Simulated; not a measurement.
## What a trial cell of P3Ir relaxes into

Level of theory: DFT PBE, scalar-relativistic, plane waves, PAW. Cutoff 420 eV, Γ-centred k mesh, Gaussian smearing, no spin polarisation in the final step.

A relaxed cell is given with its space group left out.

```
CELL_PARAMETERS angstrom
0.00000 3.03766 3.03766
3.03766 0.00000 3.03766
3.03766 3.03766 0.00000
ATOMIC_POSITIONS crystal
P 0.50000 0.50000 0.50000
P 0.25000 0.25000 0.25000
P 0.75000 0.75000 0.75000
Ir 0.00000 0.00000 0.00000
```

The zero of energy is the elements' standard structures at the same level; no fitted shifts are applied.

Question: What space group does it have?

Answer: Fm-3m (No. 225). Conventional cell: a = 6.075 Å. Around P on Wyckoff site b (1 atom of the primitive cell) lie 8 P at 2.63 Å and 6 Ir at 3.04 Å; P on Wyckoff site c (2 atoms of the primitive cell) has 4 Ir at 2.63 Å, 4 P at 2.63 Å and 6 P at 3.04 Å; Ir has 8 P at 2.63 Å and 6 P at 3.04 Å.

Question: How far does it lie from the elements in energy?

Answer: 0.45 eV/atom.

Question: Is it a metal?

Answer: Yes, bands cross the Fermi level on the 14×14×14 mesh.

The final run used a 14×14×14 mesh on its 4-atom cell and 0.10 eV smearing. For metals, differences of a few meV/atom aren't resolved. Spin–orbit coupling is left out. The cell came from a trial start, so P3Ir may not exist in this structure.

Cost: 4 runs of about 0.73 core-minutes in all, on Intel Xeon Platinum 8259CL (Skylake/Cascade Lake) (shared hosts).